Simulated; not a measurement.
An input:

```yaml
crystal:
  lattice:
    - [3.1612976951, 0.0, 0.0]
    - [0.0, 3.1612976951, 0.0]
    - [0.0, 0.0, 3.1612976951]
  atoms:
    - { symbol: Cd, position: [0.0, 0.0, 0.0] }
hamiltonian:
  xc: revpbe
  pseudopotentials:
    kind: paw
    paw:
      Cd: "pseudopotentials/Cd.paw"
basis:
  ecutwfc: 420
  fft_grid_basis: typed
kpoints:
  mp_grid: { grid: [17, 17, 17], shift: [0, 0, 0] }
magnetization:
  spin_polarized: false
scf:
  occupations: { method: fermi_dirac, width: 0.1 }
output:
  stress: true
  write_density: true
  write_potential: true
  elf: true
  volumetric_format: npy
```

and its output:

```
Engine: dft, aarch64-unknown-linux-gnu
Pseudopotentials: kind: paw
Pseudopotential: Cd, paw, valence charge 20, recommended cutoff 420 eV (normal) 
Functional definition: revPBE
  parameter kappa = 1.245
  parameter beta = 0.06672455060314922
  exchange = pbe_x(kappa = kappa, mu = beta*pi^2/3)
  correlation = pbe_c(beta = beta)
Crystal: 1 atoms, lattice volume = 31.593 Å³
Basis set: ecut = 420 eV, 619 PW (Γ)
Bands: 14, of which v1, the nominal top of the filled ones, is band 10 counted from 1 (9 counted from 0)
Symmetry: 48 space group operations
Space group: Pm-3m (ITA 221), of the structure as read, at distance tolerance 3.2e-5 Å
k-points: 165 of 4913
Non-local potential: Cd, projectors of the file, l = 0: 3, l = 1: 2, l = 2: 2, l = 3: 1
PAW form: soft (Blöchl's): semilocal exchange-correlation on the pseudo side does not see the compensation charge
PAW frozen core: Cd, regenerated for the run's functional, and the local potential with it (the file was generated under x = pbe(κ = 0.804, μ = 0.2195149727645171), c = pbe(β = 0.06672455060314922))
PAW one-centre angular grid: Cd, 590 points (default); XC on 64 Gauss nodes
Initial density: superposition of atomic densities (neutral atoms: chi_scale 0, normalization atom), corrected by the library's trained network
Initial wavefunctions: pseudopotential atomic-orbital guess
Functional: x = revpbe(κ = 1.245, μ = 0.2195149727645171), c = pbe(β = 0.06672455060314922)
SCF iter   1: F=—  HF=-8260.193674 eV  |F-HF|=—  |Δ(HF+E_count)|=         —  Δρ=2.54e-3  dr2=1.49e-3  ethr=1.77e-3  ⟨swp⟩=5.6  Hψ=11852  notcnv=0
SCF iter   2: F=—  HF=-8260.193538 eV  |F-HF|=—  |Δ(HF+E_count)|=   1.36e-4  Δρ=9.00e-4  dr2=1.65e-4  ethr=7.47e-6  ⟨swp⟩=2.7  Hψ=5041  notcnv=0
SCF iter   3: F=—  HF=-8260.193592 eV  |F-HF|=—  |Δ(HF+E_count)|=   5.47e-5  Δρ=2.62e-4  dr2=1.12e-5  ethr=8.27e-7  ⟨swp⟩=2.1  Hψ=3230  notcnv=0
SCF iter   4: F=—  HF=-8260.193596 eV  |F-HF|=—  |Δ(HF+E_count)|=   4.06e-6  Δρ=2.87e-5  dr2=1.86e-7  ethr=5.59e-8  ⟨swp⟩=2.5  Hψ=3406  notcnv=0
iter 5 did not close the SCF: its close was put off for the readings that it lacked (scf_convergence_deferred on its scf_iter line)
SCF iter   5: F=-8260.193596 eV  HF=-8260.193596 eV  |F-HF|=1.63e-9  |Δ(HF+E_count)|=   2.59e-8  Δρ=3.44e-6  dr2=2.66e-9  ethr=9.28e-10  ⟨swp⟩=2.6  Hψ=3904  notcnv=0
SCF iter   6: F=-8260.193596 eV  HF=-8260.193596 eV  |F-HF|=2.73e-11  |Δ(HF+E_count)|=   3.18e-9  Δρ=4.60e-7  dr2=5.76e-11  ethr=1.33e-11  ⟨swp⟩=4.1  Hψ=10594  notcnv=0
SCF 1 converged in 6 iterations: F = -8260.193596 eV  dr2 = 5.76e-11
SCF converged after 6 iterations
Free energy (F): -8260.193596 eV
Harris-Foulkes:  -8260.193596 eV  (|F-HF|=2.73e-11)
Internal energy: -8260.179563 eV  (E = F + TS)
E sigma→0 (E₀):  -8260.186580 eV
Entropy (-TS):   -0.014034 eV (-14.034 meV/atom)
Fermi energy:    8.775864 eV
--- Per-component energies (eV) ---
  E_band       = -502.227268
  E_kinetic    = 504.054642
  E_local      = -3614.162814  (includes V_loc(G=0)·N_el)
  E_nonlocal   = 31.273868
  E_hartree    = 1668.253106
  E_xc         = -176.289653
  E_vxc        = -220.574340  (∫ρ·V_xc dr)
  E_paw        = -4088.462002  (= ΣΔE_a)
  E_vpaw       = -539.324265  (= ΣTr[D̂ρ^β])
  E_aug_tail   = 0.000014  (compensation charges beyond the density's cutoff)
  E_ewald      = -2584.766242
  E_core_change = -0.080480  (= ΣΔE_core)
  E_smearing   = -0.014034  (= −TS)
  E_closure    = 0.000000  (closes the sum)
  Σ components = -8260.193596   (vs F -8260.193596, Δ=0.00e0)
--- Stress (GPa, compression-positive) ---
       -1.823778       0.000000       0.000000
       -0.000000      -1.823778       0.000000
        0.000000       0.000000      -1.823778
  P = ⅓ Tr σ = -1.8238 GPa (-18.238 kbar)
--- Band table (eV; the first three rows and the last of 165) ---
  k-point 0: bands = ["-93.8549", "-54.9006", "-54.9006", "-54.9006", "-0.3043", "-0.3043", "0.6103", "0.6103", "0.6103", "2.2339", "17.4953", "17.4953", "17.4953", "20.6698"]
  k-point 1: bands = ["-93.8549", "-54.9011", "-54.9006", "-54.9006", "-0.3019", "-0.2846", "0.6010", "0.6010", "0.6110", "2.2893", "16.7363", "17.5626", "17.5626", "20.6955"]
  k-point 2: bands = ["-93.8548", "-54.9027", "-54.9005", "-54.9005", "-0.2949", "-0.2291", "0.5745", "0.5745", "0.6133", "2.4576", "15.3238", "17.7616", "17.7616", "20.7725"]
  k-point 164: bands = ["-93.8527", "-54.9141", "-54.9141", "-54.9141", "-0.0205", "-0.0182", "-0.0182", "0.8733", "0.8733", "12.2109", "12.7809", "12.7809", "14.3959", "16.5391"]
```

Cost: the revPBE equation of state behind this needed 2.6 s of wall time on 2 threads (processor not recorded). The program was a development build.
